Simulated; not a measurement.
Level of theory: DFT PBE, scalar-relativistic, plane waves, PAW. All cells share a 420 eV cutoff and Γ-centred k meshes spaced at most about 0.3 Å⁻¹ (about 0.25 or finer for metals, 2π included). No spin polarisation.

Each guess is relaxed in cell and atoms at zero pressure, on a coarse mesh first where it starts far from rest and then on a converged one. The steps can't lower the symmetry of the start, but it can rise. Energies are static (0 K, no zero-point motion).

Two unrelaxed guesses for TePtS3:

A.

Space group P4/mmm (No. 123). a = 4.622 Å, b = 4.622 Å, c = 6.602 Å, α = 90.00°, β = 90.00°, γ = 90.00°
```csv
atom,site,symmetry,x,y,z
Te,1c,4/mmm,0.5000,0.5000,0.0000
Pt,1a,4/mmm,0.0000,0.0000,0.0000
S,2f,mmm.,0.0000,0.5000,0.0000
S,1b,4/mmm,0.0000,0.0000,0.5000
```

B.

Space group P4mm (No. 99). a = 4.609 Å, b = 4.609 Å, c = 5.092 Å, α = 90.00°, β = 90.00°, γ = 90.00°
```tsv
atom	site	symmetry	x	y	z
Te	1b	4mm	0.5000	0.5000	0.5825
Pt	1a	4mm	0.0000	0.0000	0.1236
S	2c	2mm.	0.0000	0.5000	0.4942
S	1b	4mm	0.5000	0.5000	0.9958
```

Question: Where do they end, and which end is lower?

Answer: B ends lower, by 102 meV/atom. A: P4/mmm at 28.2 Å³/atom → P4/mmm at 24.8 Å³/atom; B: P4mm at 21.6 Å³/atom → P4mm at 29.4 Å³/atom. Counting S atoms around Pt and Te (those within 1.25 times the shortest such distance or 1.15 times the sum of covalent radii; a plus sign parts nearer from farther groups), the end of A has Te 4, Pt 2+4 and the end of B has Te 1+4, Pt 4. End of A. Conventional cell: a = 5.266 Å, c = 4.472 Å. Te is surrounded by 4 S at 2.63 Å; Pt has 2 S at 2.24 Å and 4 S at 2.63 Å; around S on a site of symmetry mmm lie 2 Pt at 2.63 Å and 2 Te at 2.63 Å; 1 more site not described. End of B. Conventional cell: a = 4.725 Å, c = 6.596 Å. Around Te lie 1 S at 2.25 Å and 4 S at 2.72 Å; around Pt lie 4 S at 2.39 Å; S on a site of symmetry 2mm is surrounded by 2 Pt at 2.39 Å and 2 Te at 2.72 Å; 1 more site not described.

Ends held by symmetry can be saddle points. Even the lowest of the cells shown lies +0.23 eV/atom against the elements. Weakly bound directions are ill-defined at this level, which has no dispersion term (P4mm), and this can change margins and order among such cells. These runs have no spin–orbit coupling, which can matter for Pt and Te. Some structure types and database cells were kept out of the candidates from the start, so a known form may be missing.
